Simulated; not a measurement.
The calculation used DFT PBE, scalar-relativistic, plane waves, PAW. All cells share a 420 eV cutoff and Γ-centred k meshes spaced about 0.3 Å⁻¹ or finer (0.25 for metals, 2π included). No spin polarisation.

Structures of Sn5Ge2Se, relaxed with PBE:

A.

Space group R-3m:H (No. 166). a = 4.167 Å, b = 4.167 Å, c = 42.197 Å, α = 90.00°, β = 90.00°, γ = 120.00°
| atom | site | symmetry | x | y | z |
| --- | --- | --- | --- | --- | --- |
| Sn | 6c | 3m | 0.6667 | 0.3333 | 0.7097 |
| Sn | 6c | 3m | 0.3333 | 0.6667 | 0.7844 |
| Sn | 3b | -3m | 0.6667 | 0.3333 | 0.8333 |
| Ge | 6c | 3m | 0.0000 | 0.0000 | 0.7505 |
| Se | 3a | -3m | 0.0000 | 0.0000 | 0.0000 |

B.

Space group I4/mcm (No. 140). a = 8.209 Å, b = 8.209 Å, c = 11.989 Å, α = 90.00°, β = 90.00°, γ = 90.00°
```csv
atom,site,symmetry,x,y,z
Sn,4c,4/m..,0.0000,0.0000,0.0000
Sn,16l,..m,0.3526,0.1474,0.1486
Ge,8h,m.2m,0.6492,0.1492,0.0000
Se,4a,422,0.5000,0.5000,0.2500
```

C.

Space group I4mm (No. 107). a = 6.964 Å, b = 6.964 Å, c = 8.706 Å, α = 90.00°, β = 90.00°, γ = 90.00°
| atom | site | symmetry | x | y | z |
| --- | --- | --- | --- | --- | --- |
| Sn | 8c | ..m | 0.7525 | 0.2475 | 0.5317 |
| Sn | 2a | 4mm | 0.0000 | 0.0000 | 0.3059 |
| Ge | 4b | 2mm. | 0.0000 | 0.5000 | 0.2154 |
| Se | 2a | 4mm | 0.0000 | 0.0000 | 0.8592 |

With PBE the energies per atom relative to A are: B +40 meV, C +76 meV.

Task: Does r2SCAN, as single points on these cells at 500 eV, keep the order?

Result: The order stays A < B < C.

```csv
cell,group,"coarse PBE screen (meV/atom, to 10)","PBE, fine mesh (meV/atom)",r2SCAN at the PBE cell (meV/atom),r2SCAN pressure (GPa),gap PBE (eV),gap r2SCAN (eV)
A,R-3m,0,0,0,-1.6,0.00,0.00
B,I4/mcm,60,40,108,-1.3,0.00,0.00
C,I4mm,60,76,130,-1.2,0.00,0.00
```

Energies count from A, gaps are read on the mesh, and pressure is positive in compression.

With atoms moved at random, C (by 56 meV/atom) fell into a lower structure. A and B had no clear such test and can be saddle points.

Wall time of the runs with 8 to 16 atoms in the input, where recorded: r2SCAN single point (3 runs), 38 s to 2.7 min each; PBE cell relaxation (3 runs), 3 to 13 min each. They ran on one thread of Intel Xeon 6975P-C (Granite Rapids). Launch command: `dft run input.yaml --threads 1 --pin off --max-ram 2560MiB --backend cpu --events-out ev --progress --plain --runs-dir out`. The times give a sense of scale, and aren't a controlled comparison. The hosts were shared, so the times are rough. The program was a development build.
